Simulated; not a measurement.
InGaP2 placed in the structure of AlCuO2 (space group No. 166): a relaxation of cell and atoms (PBEsol). It starts from a supercell of the PBEsol minimum, slightly strained and with each coordinate displaced at random by about 0.15 Å.

```yaml
crystal:
  lattice:
    - [2.1590735688, 1.0893014114, 6.8867470722]
    - [-3.997141919, 2.2644494213, 13.6616723593]
    - [0.1174239723, -2.4883107505, 6.9052707328]
  atoms:
    - { symbol: In, position: [0.4883348338, 0.2629746389, 0.4930986194] }
    - { symbol: Ga, position: [-0.0314319742, -0.0205301137, 0.0676821131] }
    - { symbol: P, position: [0.9124230385, 0.430917144, 0.9147422558] }
    - { symbol: P, position: [0.1034920755, 0.0551335917, 0.0990654593] }
    - { symbol: In, position: [0.4611631622, 0.7615011679, 0.5481119959] }
    - { symbol: Ga, position: [-0.0581702301, 0.5174536405, -0.0170298197] }
    - { symbol: P, position: [0.881103142, 0.9083638389, 0.9628981523] }
    - { symbol: P, position: [0.1839285645, 0.5639051173, 0.0168624477] }
kpoints:
  mp_grid: { grid: [6, 4, 6] }
hamiltonian:
  xc: pbesol
scf:
  occupations: { method: fermi_dirac, width: 0.05 }
relax:
  f_tol: 0.01
  cell: {}
  max_steps: 120
```

Of the 37 recorded frames of the trajectory, 18 are shown, each with positions in Å and forces in eV/Å. Some frames, the last among them, repeat a geometry solved again on a basis re-selected at its cell; pressure is positive in compression.

Step 1: energy 0.0 meV/atom from step 1, largest force component 9.652 eV/Å, pressure +4.21 GPa
```xyz
8
Lattice="2.1591 1.0893 6.8867 -3.9971 2.2644 13.6617 0.1174 -2.4883 6.9053" Properties=species:S:1:pos:R:3:forces:R:3 pbc="T T T"
In    0.0611   -0.0995   10.3607    0.4701   -0.0863   -1.0266
Ga    0.0221   -0.2491   -0.0296   -0.0572    0.0241   -0.3783
P     0.3550   -0.3065   18.4872    0.7535   -0.2860   -7.1299
P     0.0147   -0.0089    2.1500   -0.0346   -0.0383    0.2808
In   -1.9838    0.8629   17.3642    1.0939    1.4603   -0.6183
Ga   -2.1959    1.1508    6.5511   -0.6792    0.6506    9.6525
P    -1.6154    0.6207   25.1268   -1.6591    0.3004    1.9464
P    -1.8549    1.4353    9.0870    0.1126   -2.0247   -2.7265
```

Step 2: energy -251.7 meV/atom from step 1, largest force component 2.196 eV/Å, pressure +0.36 GPa
```xyz
8
Lattice="2.1199 1.1215 6.8844 -4.0434 2.2969 13.6997 0.0721 -2.4698 6.9018" Properties=species:S:1:pos:R:3:forces:R:3 pbc="T T T"
In    0.0408   -0.0779   10.2702    0.2214   -0.0832   -0.2412
Ga    0.0023   -0.2413   -0.0033    0.0150    0.0350   -0.4186
P     0.2516   -0.2538   18.4667   -0.1972   -0.0020   -1.3358
P     0.0047   -0.0072    2.1748    0.1060   -0.1299    0.1225
In   -2.0277    0.9432   17.3152    0.6368    0.3278   -0.3819
Ga   -2.1925    1.1991    6.7612    0.1216    0.2410    2.1960
P    -1.8175    0.7479   25.2285   -0.7476    0.4421    1.0308
P    -1.8749    1.3604    8.9986   -0.1560   -0.8308   -0.9717
```

Step 3: energy -293.8 meV/atom from step 1, largest force component 0.924 eV/Å, pressure +1.02 GPa
```xyz
8
Lattice="2.0808 1.1327 6.9292 -3.9628 2.4240 13.7696 0.1188 -2.3499 6.9085" Properties=species:S:1:pos:R:3:forces:R:3 pbc="T T T"
In    0.0509   -0.0197   10.2959    0.2756   -0.1158   -0.0937
Ga    0.0681   -0.2113   -0.0141    0.0169    0.0418   -0.3476
P     0.1983   -0.1067   18.5693   -0.0337    0.0308   -0.7482
P     0.0791   -0.0314    2.1691   -0.0273   -0.0619    0.1181
In   -1.8286    1.1667   17.3175    0.2440    0.2654   -0.1569
Ga   -2.1997    1.2660    6.8555    0.0396    0.0986    0.9244
P    -1.7623    1.1068   25.3720   -0.4950    0.3091    0.6844
P    -1.9091    1.3450    9.0427   -0.0201   -0.5680   -0.3804
```

Step 4: energy -302.2 meV/atom from step 1, largest force component 0.641 eV/Å, pressure +1.13 GPa
```xyz
8
Lattice="2.1243 1.2294 6.9261 -3.9256 2.6700 13.7194 0.1739 -2.2365 6.8360" Properties=species:S:1:pos:R:3:forces:R:3 pbc="T T T"
In    0.1704    0.0855   10.2544   -0.2825    0.1230   -0.0465
Ga    0.0822   -0.1475   -0.0012   -0.0236    0.0399   -0.0884
P     0.2524    0.1731   18.4362   -0.1513    0.0492   -0.2591
P     0.1141   -0.0218    2.1876    0.1520   -0.0097   -0.0822
In   -1.6851    1.5148   17.1830   -0.6412   -0.2660    0.3049
Ga   -2.1614    1.3687    6.8342   -0.0326    0.0018    0.1982
P    -1.7395    1.6743   25.3047    0.3637   -0.2805    0.1285
P    -1.9092    1.3587    9.0016    0.6156    0.3422   -0.1553
```

Step 5: energy -320.9 meV/atom from step 1, largest force component 0.241 eV/Å, pressure -0.28 GPa
```xyz
8
Lattice="2.3501 1.3030 7.0004 -3.4972 2.8604 13.5954 0.4140 -2.2124 6.8086" Properties=species:S:1:pos:R:3:forces:R:3 pbc="T T T"
In    0.5123    0.2339   10.2854    0.0544   -0.0411    0.0101
Ga    0.0202   -0.0455   -0.0090    0.0086   -0.0074    0.0343
P     0.7451    0.3658   18.3962   -0.0279    0.0056    0.2406
P     0.2886    0.0914    2.1703    0.0024    0.0179   -0.1043
In   -1.2535    1.6384   17.0960    0.0776    0.0187   -0.0197
Ga   -1.8125    1.3908    6.7874    0.0129   -0.0082   -0.1578
P    -1.0072    1.7709   25.2259   -0.0872    0.0196    0.0630
P    -1.4732    1.5136    8.9504   -0.0410   -0.0050   -0.0662
```

Step 6: energy -325.0 meV/atom from step 1, largest force component 0.785 eV/Å, pressure -1.41 GPa
```xyz
8
Lattice="2.5748 1.3838 7.0468 -3.0331 3.0968 13.4008 0.6765 -2.1563 6.7386" Properties=species:S:1:pos:R:3:forces:R:3 pbc="T T T"
In    0.8883    0.3962   10.2491    0.1804   -0.1172    0.0427
Ga   -0.0233    0.0224   -0.0187    0.0517   -0.0658    0.0467
P     1.2765    0.5960   18.2661    0.2097   -0.0551    0.7850
P     0.4871    0.1966    2.1485   -0.1368    0.0467   -0.3348
In   -0.7183    1.8511   16.9129    0.2020    0.0509   -0.0567
Ga   -1.5231    1.4344    6.7147   -0.1042   -0.0046   -0.4957
P    -0.2360    2.0107   25.0072   -0.2616    0.2020    0.3724
P    -1.0461    1.6849    8.8665   -0.1411   -0.0570   -0.3598
```

Step 7: energy -336.9 meV/atom from step 1, largest force component 0.724 eV/Å, pressure -2.15 GPa
```xyz
8
Lattice="2.7365 1.4470 7.0636 -2.6591 3.3033 13.2111 0.8869 -2.0968 6.6600" Properties=species:S:1:pos:R:3:forces:R:3 pbc="T T T"
In    1.1948    0.5210   10.1674    0.0879   -0.0679    0.0627
Ga   -0.0292    0.0396   -0.0170    0.0316   -0.0443    0.0709
P     1.7136    0.7725   18.1189    0.1811   -0.0515    0.7243
P     0.6535    0.2739    2.1245   -0.1383    0.0469   -0.4738
In   -0.2679    2.0594   16.7475    0.2572    0.0013   -0.0523
Ga   -1.3665    1.4903    6.6231   -0.0852   -0.0081   -0.2890
P     0.3364    2.2757   24.7873   -0.1690    0.1282    0.4721
P    -0.7034    1.8479    8.7412   -0.1653   -0.0046   -0.5149
```

Step 8: energy -370.8 meV/atom from step 1, largest force component 0.462 eV/Å, pressure -1.24 GPa
```xyz
8
Lattice="2.8221 1.4783 7.0281 -2.3008 3.4947 12.9588 1.0758 -2.0177 6.5429" Properties=species:S:1:pos:R:3:forces:R:3 pbc="T T T"
In    1.4338    0.6280   10.0317    0.0035    0.0087    0.0733
Ga   -0.0350    0.0498   -0.0084   -0.0336    0.0553    0.0770
P     2.0545    0.9209   17.9061   -0.0059   -0.1554    0.1702
P     0.7973    0.3441    2.0622    0.0296    0.0702   -0.3098
In    0.1636    2.2618   16.4856    0.1357    0.0130   -0.0265
Ga   -1.2221    1.5353    6.4847    0.0011   -0.0624    0.2060
P     0.8252    2.5330   24.4569   -0.1967   -0.0817    0.2717
P    -0.4047    2.0098    8.5304    0.0664    0.1523   -0.4618
```

Step 9: energy -408.9 meV/atom from step 1, largest force component 0.584 eV/Å, pressure -0.39 GPa
```xyz
8
Lattice="2.8996 1.5259 7.0096 -1.9337 3.7016 12.7449 1.2552 -1.9364 6.4393" Properties=species:S:1:pos:R:3:forces:R:3 pbc="T T T"
In    1.6550    0.7402    9.9174    0.0266   -0.0160    0.1355
Ga   -0.0739    0.1015   -0.0003   -0.1627    0.2055    0.0350
P     2.3998    1.0643   17.7241   -0.2201   -0.0957   -0.1021
P     0.9151    0.4107    2.0117    0.2092    0.0383   -0.2776
In    0.6014    2.4892   16.2664   -0.0021    0.0214    0.1369
Ga   -1.0640    1.5650    6.3953    0.0251   -0.2492    0.3930
P     1.3338    2.8078   24.1710   -0.2979   -0.2636    0.2632
P    -0.0958    2.2146    8.3451    0.4219    0.3592   -0.5838
```

Step 29: energy -833.9 meV/atom from step 1, largest force component 0.500 eV/Å, pressure +0.28 GPa
```xyz
8
Lattice="3.0113 1.6921 7.2362 -1.3977 4.3328 12.9164 1.5741 -1.8764 6.4989" Properties=species:S:1:pos:R:3:forces:R:3 pbc="T T T"
In    2.4580   -0.1011    9.9932    0.0126   -0.1193   -0.1194
Ga   -0.6867    0.8077   -0.0813   -0.0789   -0.0952   -0.0249
P     3.0476    1.5619   17.9756    0.1171    0.1358    0.0431
P     0.7480    0.0555    1.6395   -0.1523   -0.2174    0.0709
In    2.6022    3.9272   17.4337    0.2466    0.5000   -0.0103
Ga   -1.5835    1.7703    6.5955   -0.1519   -0.1389   -0.0479
P     2.1957    3.2514   24.9369   -0.0114   -0.0758   -0.0147
P     0.0675    2.9908    7.7850    0.0181    0.0108    0.1032
```

Step 30: energy -854.4 meV/atom from step 1, largest force component 0.279 eV/Å, pressure +0.11 GPa
```xyz
8
Lattice="3.0027 1.7040 7.2162 -1.4397 4.3771 12.8918 1.5678 -1.8987 6.4799" Properties=species:S:1:pos:R:3:forces:R:3 pbc="T T T"
In    2.4301   -0.2249    9.9216   -0.0313   -0.0632   -0.0646
Ga   -0.7232    0.7571   -0.1039   -0.0638   -0.0613   -0.0020
P     3.0594    1.7394   17.9531    0.0647    0.0779    0.0473
P     0.7002   -0.0531    1.6091   -0.0828   -0.1311    0.0501
In    2.6496    4.1279   17.4483    0.1800    0.2785   -0.0259
Ga   -1.6089    1.7831    6.6008   -0.0908   -0.0828   -0.0513
P     2.1039    3.2193   24.8717    0.0162   -0.0409   -0.0132
P     0.0469    3.0350    7.7744    0.0078    0.0227    0.0595
```

Step 31: energy -864.1 meV/atom from step 1, largest force component 0.094 eV/Å, pressure +0.04 GPa
```xyz
8
Lattice="2.9962 1.7120 7.1993 -1.4486 4.4143 12.8616 1.5711 -1.9213 6.4626" Properties=species:S:1:pos:R:3:forces:R:3 pbc="T T T"
In    2.4004   -0.3473    9.8685   -0.0079   -0.0214   -0.0051
Ga   -0.7545    0.7044   -0.1250   -0.0220   -0.0248    0.0016
P     3.1029    1.9065   17.9417    0.0320    0.0196    0.0019
P     0.6484   -0.1569    1.5886   -0.0248   -0.0521    0.0158
In    2.7268    4.3136   17.4432    0.0470    0.0936   -0.0176
Ga   -1.6207    1.7956    6.5951   -0.0614   -0.0131   -0.0114
P     2.0773    3.1731   24.8007    0.0140   -0.0033   -0.0070
P     0.0373    3.0781    7.7539    0.0231    0.0015    0.0218
```

Step 32: energy -865.3 meV/atom from step 1, largest force component 0.016 eV/Å, pressure -0.03 GPa
```xyz
8
Lattice="2.9901 1.6969 7.1829 -1.4715 4.4010 12.8368 1.5695 -1.9383 6.4546" Properties=species:S:1:pos:R:3:forces:R:3 pbc="T T T"
In    2.3774   -0.4212    9.8526    0.0031   -0.0075    0.0116
Ga   -0.7686    0.6804   -0.1280    0.0102   -0.0007   -0.0128
P     3.1151    1.9465   17.9206   -0.0115    0.0019   -0.0013
P     0.6211   -0.2123    1.5845    0.0021    0.0017   -0.0110
In    2.7427    4.3619   17.4123    0.0135   -0.0026   -0.0044
Ga   -1.6498    1.7919    6.5823    0.0088   -0.0023    0.0051
P     2.0518    3.1000   24.7532   -0.0160   -0.0017    0.0127
P     0.0259    3.0769    7.7295   -0.0102    0.0113    0.0002
```

Step 33: energy -865.3 meV/atom from step 1, largest force component 0.004 eV/Å, pressure -0.01 GPa
```xyz
8
Lattice="2.9907 1.7022 7.1882 -1.4615 4.4087 12.8444 1.5711 -1.9358 6.4571" Properties=species:S:1:pos:R:3:forces:R:3 pbc="T T T"
In    2.3815   -0.4201    9.8592    0.0002    0.0000   -0.0011
Ga   -0.7677    0.6792   -0.1289    0.0012   -0.0003    0.0005
P     3.1208    1.9578   17.9307   -0.0014    0.0000    0.0000
P     0.6197   -0.2119    1.5856    0.0003   -0.0012    0.0029
In    2.7526    4.3732   17.4217    0.0000    0.0004    0.0005
Ga   -1.6426    1.7976    6.5854   -0.0009    0.0023    0.0002
P     2.0636    3.1128   24.7699    0.0004    0.0003   -0.0036
P     0.0293    3.0856    7.7337    0.0001   -0.0014    0.0006
```

Step 34: energy -869.3 meV/atom from step 1, largest force component 0.003 eV/Å, pressure +0.27 GPa
```xyz
8
Lattice="2.9907 1.7022 7.1882 -1.4615 4.4087 12.8444 1.5711 -1.9358 6.4571" Properties=species:S:1:pos:R:3:forces:R:3 pbc="T T T"
In    2.3815   -0.4201    9.8592    0.0002   -0.0019   -0.0018
Ga   -0.7677    0.6792   -0.1289    0.0018   -0.0018    0.0011
P     3.1208    1.9578   17.9307   -0.0021    0.0002    0.0000
P     0.6197   -0.2119    1.5856   -0.0002    0.0014    0.0028
In    2.7526    4.3732   17.4217    0.0005   -0.0001    0.0007
Ga   -1.6426    1.7976    6.5854   -0.0002    0.0019    0.0007
P     2.0636    3.1128   24.7699    0.0001    0.0011   -0.0034
P     0.0293    3.0856    7.7337   -0.0002   -0.0009   -0.0001
```

Step 35: energy -869.5 meV/atom from step 1, largest force component 0.003 eV/Å, pressure +0.08 GPa
```xyz
8
Lattice="2.9956 1.7209 7.1995 -1.4487 4.4580 12.8584 1.5818 -1.9281 6.4572" Properties=species:S:1:pos:R:3:forces:R:3 pbc="T T T"
In    2.3930   -0.4038    9.8659    0.0006   -0.0011    0.0011
Ga   -0.7668    0.6814   -0.1284    0.0010   -0.0013    0.0030
P     3.1383    2.0063   17.9452    0.0006    0.0008   -0.0009
P     0.6222   -0.2063    1.5901   -0.0009    0.0011   -0.0015
In    2.7692    4.4254   17.4428    0.0025   -0.0021    0.0020
Ga   -1.6356    1.8209    6.5902    0.0010   -0.0006   -0.0008
P     2.0946    3.1864   24.7926   -0.0026    0.0021   -0.0021
P     0.0344    3.1140    7.7411   -0.0021    0.0011   -0.0009
```

Step 36: energy -869.5 meV/atom from step 1, largest force component 0.001 eV/Å, pressure 0.00 GPa
```xyz
8
Lattice="2.9962 1.7232 7.2031 -1.4482 4.4646 12.8648 1.5831 -1.9281 6.4596" Properties=species:S:1:pos:R:3:forces:R:3 pbc="T T T"
In    2.3945   -0.4028    9.8700    0.0008   -0.0004   -0.0001
Ga   -0.7670    0.6821   -0.1280   -0.0006    0.0000    0.0001
P     3.1403    2.0118   17.9531    0.0003    0.0001    0.0000
P     0.6224   -0.2058    1.5909   -0.0005    0.0004    0.0002
In    2.7707    4.4318   17.4517   -0.0005    0.0000    0.0009
Ga   -1.6353    1.8239    6.5927    0.0004   -0.0002    0.0005
P     2.0969    3.1952   24.8042    0.0001    0.0000   -0.0007
P     0.0340    3.1181    7.7451    0.0000    0.0001   -0.0009
```

Step 37: energy -869.5 meV/atom from step 1, largest force component 0.001 eV/Å, pressure 0.00 GPa
```xyz
8
Lattice="2.9962 1.7232 7.2031 -1.4482 4.4646 12.8648 1.5831 -1.9281 6.4596" Properties=species:S:1:pos:R:3:forces:R:3 pbc="T T T"
In    2.3945   -0.4028    9.8700    0.0008   -0.0004   -0.0002
Ga   -0.7670    0.6821   -0.1280   -0.0006    0.0000    0.0001
P     3.1403    2.0118   17.9531    0.0003    0.0001    0.0000
P     0.6224   -0.2058    1.5909   -0.0005    0.0005    0.0002
In    2.7707    4.4318   17.4517   -0.0004    0.0000    0.0009
Ga   -1.6353    1.8239    6.5927    0.0004   -0.0002    0.0005
P     2.0969    3.1952   24.8042    0.0001    0.0000   -0.0007
P     0.0340    3.1181    7.7451   -0.0001    0.0001   -0.0009
```

In 35 steps the volume changed by -11.9 %; between the first SCF and the last, each on a basis chosen for its cell, the energy fell by 870 meV an atom. Final cell: it is monoclinic, Cm (No. 8); a = 14.806 Å, b = 3.985 Å, c = 6.925 Å, β = 117.5° in the conventional setting, 22.64 Å³ an atom. In is surrounded by 4 P at 2.51–2.52 Å; Ga is surrounded by 4 P at 2.38–2.40 Å; P is surrounded by 1 Ga at 2.34 Å and 3 In at 2.50–2.51 Å; P is surrounded by 2 Ga at 2.38–2.39 Å and 2 In at 2.52 Å; In is surrounded by 4 P at 2.50–2.55 Å; Ga is surrounded by 4 P at 2.34–2.41 Å; P is surrounded by 2 Ga at 2.38 Å and 2 In at 2.52 Å; P is surrounded by 3 Ga at 2.40–2.41 Å and 1 In at 2.55 Å.

Command: `dft run input.yaml --threads 2 --pin off --max-ram 2211MiB --backend cpu --events-out ev --progress --plain --runs-dir out`. Wall time 24 min on 2 threads of Arm Neoverse V1, with other jobs on the host; peak host memory 0.78 GiB.

Note: simulated data, non-magnetic, for a generated structure that need not be the stable one.
